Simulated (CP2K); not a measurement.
## NiO in CP2K: the effect of functional

The system is NiO.

```
CELL_PARAMETERS angstrom
3.22943 0.00000 0.00000
1.61471 2.79676 0.00000
1.61471 0.93225 2.63681
ATOMIC_POSITIONS crystal
Ni 0.00000 0.00000 0.00000
O 0.25000 0.25000 0.25000
```

Measurements of this composition are mostly on another form, of space group No. 225.

Alike in all runs:

| Property | Result |
| --- | --- |
| Program | CP2K 2026.2 |
| Potentials or basis | GTH_POTENTIALS Ni GTH-PBE-q18; POTENTIAL_UZH O GTH-PBE-q6; TZVP-MOLOPT-SR-GTH, TZVP-MOLOPT-PBE-GTH basis |
| Density cutoff | 13606 eV |
| k mesh | 10 × 10 × 10 |
| Occupations | fermi-dirac, width 0.05 eV |
| Spin | collinear spin, ferromagnetic start |
| Starting moments | [2.0, 0.0] μB |

Q: One run gave: pressure -13.2 GPa. Which functional did it use?
A. rev-vdW-DF2
B. PBEsol
C. PBE
D. BLYP
E. PW91

A: B.

```tsv
functional	pressure (GPa)
PBE	-6.5
LDA	-18.6
PBEsol	-13.2
rev-vdW-DF2	-9.5
BLYP	-0.9
PW91	-7.2
r2SCAN	-11.6
```

Caveats: the basis of atomic orbitals isn't converged, which shifts pressures, moduli and gaps; a cell with one magnetic atom can't hold antiferromagnetic order, which such compounds often take; the potentials were made for another functional, which shifts forces and pressure (some runs).

Wall-clock times with 2 atoms in the input: BLYP single point, 1.8 min; PBE single point, 1.8 min; rev-vdW-DF2 single point, 1.9 min; PBEsol band structure, 2.3 min; PW91 single point, 2.8 min; LDA band structure, 4.1 min; r2SCAN band structure, 5.8 min. They ran on one thread of Arm Neoverse V1. This isn't a like-for-like benchmark. The hosts were shared, so the times are rough.
